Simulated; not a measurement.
Level of theory: DFT PBE, scalar-relativistic, plane waves, PAW. Cutoff 420 eV, Γ-centred meshes of about 0.25 Å⁻¹ or finer for metals and 0.3 Å⁻¹ for insulators (2π included), Gaussian smearing. No spin polarisation.

All energies are static (0 K, no zero-point motion).

Two relaxed structures of Si4B:

1.

```
Si B
1.0
    -1.93824    2.61343    4.24587
     1.93824   -2.61343    4.24587
     1.93824    2.61343   -4.24587
Si B
4 1
Direct
  0.10484 0.83291 0.27193
  0.89516 0.16709 0.72807
  0.56097 0.83291 0.72807
  0.43903 0.16709 0.27193
  0.00000 0.00000 0.00000
```

2.

```
Si B
1.0
     1.82060    1.05112   15.21977
    -1.82060    1.05112   15.21977
     0.00000   -2.10225   15.21977
Si B
8 2
Cartesian
  0.0000 0.0000 16.6862
  0.0000 0.0000 19.0627
  0.0000 0.0000 37.5882
  0.0000 0.0000 35.2366
  0.0000 0.0000 8.0711
  0.0000 0.0000 10.4227
  0.0000 0.0000 28.9731
  0.0000 0.0000 26.5966
  0.0000 0.0000 0.8427
  0.0000 0.0000 44.8166
```

Question: Which would you expect to be lower, and how large is the difference?

Answer: Cell 2 is lower, by 165 meV/atom. Cell 1 has space group Immm (No. 71), 17.2 Å³/atom and no gap on its mesh; cell 2 has Si and B ordered on diamond sites, space group R-3m (No. 166), 17.5 Å³/atom and no gap. Counting Si atoms around B (those within 1.25 times the shortest such distance or 1.15 times the sum of covalent radii, 1.27 where that leaves under three), cell 1 has B 4 and cell 2 has B 3. Cell 1 holds Si–Si nets (shortest 2.38 Å); cell 2 holds Si–Si nets (shortest 2.30 Å) and B–B pairs (shortest 1.69 Å). Even the lower one lies +0.26 eV/atom against the reference forms of the elements (uncorrected), so neither is stable at this level. In cell 1, Si is surrounded by 1 B at 2.01 Å and 3 Si at 2.38–2.41 Å; B is surrounded by 4 Si at 2.01 Å. In cell 2, Si on its first site has 3 B at 2.19 Å and 1 Si at 2.38 Å; around Si on its second site lie 4 Si at 2.31–2.38 Å; around B lie 1 B at 1.69 Å and 3 Si at 2.19 Å; 2 more sites not described. Both come from trial cells of a structure search, whose lowest cell (I4_1/a, 17.0 Å³/atom) lies 126 meV/atom below the lower of the two.

Cells relaxed within their symmetry can be saddle points. Some structure types and database cells were kept out of the candidates from the start, so a known form may be missing.

Cost: 3 of the runs behind this (PBE cell relaxation; inputs of 5 to 10 atoms) needed 31 s to 2.2 min of wall time each, on one thread of Intel Xeon 6975P-C (Granite Rapids). Launch command: `dft run input.yaml --threads 1 --pin off --max-ram 2560MiB --backend cpu --events-out ev --progress --plain --runs-dir out`. The hosts were shared, and the program was a development build.
